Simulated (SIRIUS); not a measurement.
# AgAu (P4/mmm) in SIRIUS: reference runs

Aim: a first look at AgAu with PBE, on the cell as given.

Program: SIRIUS 7.10.0. These are calculated values, not measurements. Logs are shortened: lines on timing, memory, paths and dates and some standing lists are left out, and cuts for length are marked. The log counts tension as positive stress, the text compression.

### Step 1. Starting point

Symmetry: P4/mmm, No. 123, tetragonal system. The conventional cell has a = 2.918 Å, b = 2.918 Å, c = 4.190 Å, α = 90.00°, β = 90.00°, γ = 90.00°. Around Ag (site symmetry 4/mmm) lie 4 Ag at 2.92 Å and 8 Au at 2.94 Å. Au (site symmetry 4/mmm) is surrounded by 4 Au at 2.92 Å and 8 Ag at 2.94 Å.

The cell was built by a generator and needn't be a form met in nature.

### Step 2. Single point, PBE

File sirius.json:

```json
{
  "control": {
    "processing_unit": "cpu",
    "verbosity": 2,
    "num_bands_to_print": 28,
    "print_forces": true,
    "print_stress": true
  },
  "parameters": {
    "electronic_structure_method": "pseudopotential",
    "xc_functionals": ["XC_GGA_X_PBE", "XC_GGA_C_PBE"],
    "gk_cutoff": 9.1,
    "pw_cutoff": 18.2,
    "ngridk": [9, 9, 6],
    "shiftk": [0, 0, 0],
    "smearing": "fermi_dirac",
    "smearing_width": 0.0018374661,
    "num_bands": 28,
    "num_mag_dims": 0,
    "num_dft_iter": 100,
    "energy_tol": 1e-08,
    "density_tol": 1e-06
  },
  "iterative_solver": {
    "type": "davidson",
    "min_tolerance": 1e-09,
    "tolerance_scale": [0.1, 0.25]
  },
  "mixer": {
    "type": "anderson",
    "beta": 0.7,
    "max_history": 8
  },
  "settings": {
    "tol_ne": 1e-10,
    "pseudo_grid_cutoff": 6.5
  },
  "unit_cell": {
    "lattice_vectors": [
      [5.514220831658, 0.0, 0.0],
      [0.0, 5.514220831658, 0.0],
      [0.0, 0.0, 7.917045393642]
    ],
    "atom_coordinate_units": "lattice",
    "atom_types": ["Ag", "Au"],
    "atom_files": {
      "Ag": "Ag.json",
      "Au": "Au.json"
    },
    "atoms": {
      "Ag": [
        [0.0, 0.0, 0.0]
      ],
      "Au": [
        [0.5, 0.5, 0.5]
      ]
    }
  }
}
```

Potentials or basis: PseudoDojo 0.4.1 PBE standard (scalar relativistic).

Started as:

```console
$ upf_to_json Ag.upf
$ upf_to_json Au.upf
$ OMP_NUM_THREADS=1 sirius.scf --input=sirius.json --output=out.json --task=0
```

Standard output:

```text
[info] SIRIUS version : 7.10.0
[info] number of MPI ranks           : 1
[info] MPI grid                      : 1 1
[info] maximum number of OMP threads : 1
[fft] FFT context for density and potential
[fft] =====================================
[fft]   comm size                             : 1
[fft]   plane wave cutoff                     : 18.2
[fft]   grid size                             : 36 36 48   total : 62208
[fft]   grid limits                           : -17 18   -17 18   -23 24
[fft]   number of G-vectors within the cutoff : 12255
[fft]   local number of G-vectors             : 12255
[fft]   number of G-shells                    : 1841
[fft] FFT context for coarse grid
[fft] =====================================
[fft]   comm size                             : 1
[fft]   plane wave cutoff                     : 18.2
[fft]   grid size                             : 36 36 48   total : 62208
[fft]   grid limits                           : -17 18   -17 18   -23 24
[fft]   number of G-vectors within the cutoff : 12255
[fft]   local number of G-vectors             : 12255
[fft]   number of G-shells                    : 1841
[unit cell] lattice vectors
[unit cell]   a1 :       5.5142208317      0.0000000000      0.0000000000
[unit cell]   a2 :       0.0000000000      5.5142208317      0.0000000000
[unit cell]   a3 :       0.0000000000      0.0000000000      7.9170453936
[unit cell] reciprocal lattice vectors
[unit cell]   b1 :       1.1394511571      0.0000000000      0.0000000000
[unit cell]   b2 :       0.0000000000      1.1394511571      0.0000000000
[unit cell]   b3 :       0.0000000000      0.0000000000      0.7936275460
[unit cell] unit cell volume :       240.73068091 [a.u.^3]
[unit cell] 1/sqrt(omega)    :         0.06445169
[unit cell] MT volume        :         0.00000000 ( 0.00%)
[unit cell] IT volume        :       240.73068091 (100.00%)
[unit cell] number of atom types : 2
[unit cell] type id : 0 symbol : Ag mt_radius :  15.370000 num_atoms : 1
[unit cell] type id : 1 symbol : Au mt_radius :  13.550000 num_atoms : 1
[unit cell] total number of atoms : 2
[unit cell] number of symmetry classes : 2
[unit cell] number of PAW atoms : 0
[unit cell] atom id  type id  class id             position                      vector_field
[unit cell] ------------------------------------------------------------------------------------------
[unit cell]      0        0        0      0.00000   0.00000   0.00000      0.00000   0.00000   0.00000
[unit cell]      1        1        1      0.50000   0.50000   0.50000      0.00000   0.00000   0.00000
[unit cell] atom id         position (Cartesian, a.u.)
[unit cell] ---------------------------------------------
[unit cell]      0       0.000000    0.000000    0.000000
[unit cell]      1       2.757110    2.757110    3.958523
[unit cell] class id : 0 atom id : 0
[unit cell] class id : 1 atom id : 1
[unit cell] minimum bond length:     5.514221
[unit cell] total number of pseudo wave-functions: 20
[sym] space group number   : 123
[sym] international symbol : P4/mmm
[sym] Hall symbol          : -P 4 2
[sym] space group transformation matrix :
[sym]   1.0000  0.0000  0.0000
[sym]   0.0000  1.0000  0.0000
[sym]   0.0000  0.0000  1.0000
[sym] space group origin shift :
[sym]   0.0000  0.0000  0.0000
[sym] number of space group operations  : 16
[sym] number of magnetic group operations : 16
[sym] metric tensor error: 0.0000e+00
[sym] rotation matrix error: 3.3307e-16
[sym] symmetry operations
[... list of symmetry operations ...]
[atom type] label          : Ag
[... 207 lines left out ...]
[find] Total energy                   :    -303.22309767 (Ha),    -606.44619534 (Ry)
[find] Free energy (E-TS)             :    -303.22327399 (Ha),    -606.44654798 (Ry)
[find] band gap (eV)                  :       0.00000000
[find] Efermi                         :       0.65923273
[find] iteration : 3, RMS : 1.844959112694e-03, energy difference : -1.442481145091e-04
[find] Hartree energy of density residual : 1.674624441469e-03
[find] | SCF iteration   4 out of 100|
[diagonalize] iterative solver tolerance (occupied, empty): 1.36515e-05 1.36515e-05
[... 37 lines left out ...]
[find] Total energy                   :    -303.22358672 (Ha),    -606.44717345 (Ry)
[find] Free energy (E-TS)             :    -303.22375716 (Ha),    -606.44751432 (Ry)
[find] band gap (eV)                  :       0.00000000
[find] Efermi                         :       0.65959778
[find] iteration : 8, RMS : 1.501785812323e-06, energy difference : -9.505754405836e-09
[find] Hartree energy of density residual : 3.084314617683e-10
[find] | SCF iteration   9 out of 100|
[diagonalize] iterative solver tolerance (occupied, empty): 1.33316e-08 1.33316e-08
[diagonalize] average number of iterations: 1.95
[find] Total energy                   :    -303.22358672 (Ha),    -606.44717344 (Ry)
[find] Free energy (E-TS)             :    -303.22375716 (Ha),    -606.44751432 (Ry)
[find] band gap (eV)                  :       0.00000000
[find] Efermi                         :       0.65959899
[find] iteration : 9, RMS : 8.224578737107e-07, energy difference : 2.999229309353e-09
[find] Hartree energy of density residual : 1.124521969700e-10
[find] bands are converged : true
[find] iterative solver converged : false
[find] +------------------------------+
[find] | SCF iteration  10 out of 100|
[find] +------------------------------+
[diagonalize] iterative solver tolerance (occupied, empty): 3.33289e-09 3.33289e-09
[diagonalize] average number of iterations: 2.43333
[diagonalize] Lowest band energies
[diagonalize] ik:    0   -3.216849   -2.715282   -1.429235   -1.427041   -1.427041   -1.372477   -1.372037   -1.372037    0.346246    0.426348    0.432188    0.489837    0.493818    0.493818    0.532555    0.533136    0.574717    0.579539    0.579539    0.704460    0.873572    1.039900    1.039900    1.220860    1.272922    1.313626    1.345651    1.352714
[diagonalize] ik:    1   -3.216835   -2.715261   -1.429184   -1.427473   -1.427006   -1.372465   -1.372369   -1.372014    0.356028    0.431156    0.437835    0.490792    0.493512    0.496291    0.529846    0.533902    0.560302    0.568719    0.577296    0.733534    0.870292    0.987288    1.057333    1.226168    1.275341    1.309253    1.332847    1.359857
[diagonalize] ik:    2   -3.216798   -2.715207   -1.429055   -1.428563   -1.426916   -1.373210   -1.372434   -1.371956    0.383016    0.440818    0.455921    0.483676    0.500408    0.503333    0.523302    0.527492    0.540527    0.554469    0.570825    0.795710    0.844906    0.915821    1.105600    1.191466    1.209950    1.288656    1.323106    1.424834
[diagonalize] ik:    3   -3.216757   -2.715145   -1.429798   -1.428907   -1.426815   -1.374163   -1.372399   -1.371890    0.418924    0.453533    0.476994    0.477219    0.500126    0.500469    0.513701    0.516475    0.539468    0.561088    0.564861    0.765998    0.871259    0.909178    1.095726    1.138949    1.176334    1.270798    1.341668    1.361624
[diagonalize] ik:    4   -3.216731   -2.715105   -1.430602   -1.428811   -1.426748   -1.374783   -1.372376   -1.371848    0.446508    0.466357    0.475355    0.482833    0.489389    0.494530    0.512483    0.524159    0.530076    0.551031    0.611506    0.682291    0.941980    0.951813    1.007812    1.053770    1.257247    1.260934    1.298799    1.362399
[diagonalize] ...
[diagonalize] ik:   55   -3.216707   -2.715070   -1.429696   -1.428815   -1.428331   -1.374020   -1.373035   -1.372300    0.448223    0.458453    0.481601    0.482539    0.499245    0.500809    0.511772    0.520203    0.542784    0.552885    0.638454    0.675918    0.891898    0.917831    1.052891    1.056584    1.241372    1.248157    1.281071    1.290359
[diagonalize] ik:   56   -3.216680   -2.715030   -1.430508   -1.428749   -1.428257   -1.374618   -1.372992   -1.372243    0.443172    0.450252    0.477807    0.479309    0.506055    0.509935    0.517839    0.518175    0.554015    0.573868    0.695344    0.720267    0.786093    0.833625    1.103951    1.105615    1.167130    1.176657    1.283271    1.295973
[diagonalize] ik:   57   -3.216666   -2.715009   -1.429593   -1.429540   -1.428695   -1.373971   -1.373951   -1.372234    0.463598    0.468159    0.478257    0.480779    0.480920    0.483538    0.522015    0.538824    0.543746    0.560017    0.674519    0.721627    0.935803    0.938545    0.952222    0.952352    1.158037    1.174454    1.318966    1.329229
[diagonalize] ik:   58   -3.216639   -2.714969   -1.430370   -1.429482   -1.428617   -1.374564   -1.373922   -1.372191    0.463306    0.465513    0.466967    0.469565    0.488881    0.494307    0.522213    0.539643    0.552986    0.578408    0.733518    0.777644    0.829873    0.860237    0.991527    1.003289    1.078672    1.096721    1.343007    1.366425
[diagonalize] ik:   59   -3.216613   -2.714929   -1.430283   -1.430275   -1.428531   -1.374530   -1.374527   -1.372157    0.456694    0.459231    0.477590    0.479836    0.481612    0.483326    0.526201    0.543553    0.558094    0.594677    0.784923    0.837338    0.871311    0.894726    0.902726    0.921126    0.996021    1.029253    1.406363    1.440691
[find] Charges and magnetic moments
[find] --------------------------------------------------------------------------------
[find] total charge          : 38.000000
[find] Energy
[find] --------------------------------------------------------------------------------
[find] valence_eval_sum               :     -17.48406099
[find] <rho|V^{XC}>                   :     -38.07901426
[find] <rho|E^{XC}>                   :     -49.21179907
[find] <mag|B^{XC}>                   :       0.00000000
[find] <rho|V^{H}>                    :     126.86140441
[find] one-electron contribution      :    -106.26645114 (Ha),    -212.53290229 (Ry)
[find] hartree contribution           :      63.43070220
[find] xc contribution                :     -49.21179907
[find] ewald contribution             :    -211.17604969
[find] PAW contribution               :       0.00000000
[find] smearing (-TS)                 :      -0.00017044
[find] SCF correction                 :       0.00001098
[find] Total energy                   :    -303.22358672 (Ha),    -606.44717344 (Ry)
[find] Free energy (E-TS)             :    -303.22375716 (Ha),    -606.44751432 (Ry)
[find] band gap (eV)                  :       0.00000000
[find] Efermi                         :       0.65959858
[find] iteration : 10, RMS : 2.854764380225e-07, energy difference : -1.224975676450e-10
[find] Hartree energy of density residual : 7.337034706419e-12
[find] bands are converged : false
[find] iterative solver converged : true
[find] converged after 11 SCF iterations!
[find] Charges and magnetic moments
[find] --------------------------------------------------------------------------------
[find] total charge          : 38.000000
[find] Energy
[find] --------------------------------------------------------------------------------
[find] valence_eval_sum               :     -17.48406099
[find] <rho|V^{XC}>                   :     -38.07901426
[find] <rho|E^{XC}>                   :     -49.21179907
[find] <mag|B^{XC}>                   :       0.00000000
[find] <rho|V^{H}>                    :     126.86140441
[find] one-electron contribution      :    -106.26645114 (Ha),    -212.53290229 (Ry)
[find] hartree contribution           :      63.43070220
[find] xc contribution                :     -49.21179907
[find] ewald contribution             :    -211.17604969
[find] PAW contribution               :       0.00000000
[find] smearing (-TS)                 :      -0.00017044
[find] SCF correction                 :       0.00001098
[find] Total energy                   :    -303.22358672 (Ha),    -606.44717344 (Ry)
[find] Free energy (E-TS)             :    -303.22375716 (Ha),    -606.44751432 (Ry)
[find] band gap (eV)                  :       0.00000000
[find] Efermi                         :       0.65959858
[ground_state] === stress tensor components [kbar] ===
[ground_state] === stress_kin ===
[ground_state] -77790.724487    0.000000   -0.000000
[ground_state]     0.000000-77790.724487    0.000000
[ground_state]    -0.000000    0.000000-77856.380968
[ground_state] === stress_har ===
[ground_state] -25861.335472    0.000000   -0.000000
[ground_state]     0.000000-25861.335472    0.000000
[ground_state]    -0.000000    0.000000-25799.456163
[ground_state] === stress_ewald ===
[ground_state] 85961.440666    0.000000   -0.000000
[ground_state]     0.00000085961.440666    0.000000
[ground_state]    -0.000000    0.00000086166.907950
[ground_state] === stress_vloc ===
[ground_state] 10777.015169    0.000000    0.000000
[ground_state]     0.00000010777.015169   -0.000000
[ground_state]     0.000000   -0.00000010573.139224
[ground_state] === stress_xc ===
[ground_state] -13066.319623    0.000000   -0.000000
[ground_state]     0.000000-13066.319623    0.000000
[ground_state]    -0.000000    0.000000-13066.517652
[ground_state] === stress_core ===
[ground_state] 27861.163442    0.000000    0.000000
[ground_state]     0.00000027861.163442    0.000000
[ground_state]     0.000000    0.00000027860.750006
[ground_state] === stress_nonloc ===
[ground_state] -7876.675380    0.000000   -0.000000
[ground_state]     0.000000-7876.675380    0.000000
[ground_state]    -0.000000    0.000000-7881.873818
[ground_state] === stress_us_nl ===
[ground_state] -7876.675380    0.000000   -0.000000
[ground_state]     0.000000-7876.675380    0.000000
[ground_state]    -0.000000    0.000000-7881.873818
[ground_state] === stress_total ===
[ground_state]     4.564316    0.000000   -0.000000
[ground_state]     0.000000    4.564316    0.000000
[ground_state]    -0.000000    0.000000   -3.431422
[ground_state] ==== total Forces in Ha/bohr =====
[ground_state] atom:    0, force:       0.0000000      0.0000000      0.0000000
[... 14 lines left out ...]
[ground_state] atom:    0, force:       0.0000000      0.0000000      0.0000000
[ground_state] atom:    1, force:       0.0000000      0.0000000      0.0000000
[~DFT_ground_state] local op. applied: 41215
[~DFT_ground_state] evp. work count: 6120.6
[~DFT_ground_state] number of iterative solver steps: 1666
```

It took 1.7 min on 1 thread of Arm Neoverse V1, shared host; peak memory 0.61 GiB.

What came out:

| Item | Value |
| --- | --- |
| Free energy | -8251.1388 eV |
| Pressure | -0.2 GPa |
| Band gap on the k mesh | none (metal or under the smearing width) |
